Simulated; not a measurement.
Sr, omega (AlB2-type): geometry optimisation

Theory: DFT, revPBE, plane waves (420 eV) with PAW, scalar-relativistic. (PAW data from PBE, frozen cores regenerated.)

k-point mesh 6×6×8, Fermi-Dirac smearing 0.1 eV, no spin polarisation. Cell and atoms relax.

Starting structure:

```
Sr
1.0
     6.82751    0.00000    0.00000
    -3.41376    5.91280    0.00000
     0.00000    0.00000    4.18527
Sr
3
Direct
  0.00000 0.00000 0.00000
  0.33333 0.66667 0.50000
  0.66667 0.33333 0.50000
```

Q: The pressure at the start is 0.4 GPa. By how much does the volume change?

A: From 56.32 to 58.18 Å³ per atom, 3.3 %. The final cell has a = 6.955 Å, c = 4.167 Å (c/a = 0.599).

Q: How much energy does the relaxation gain?

A: 4.0 meV per atom.

Cost: the revPBE relaxation behind this (3 atoms in its input) took 13 s of wall time on 2 threads (processor not recorded). The program was a development build.
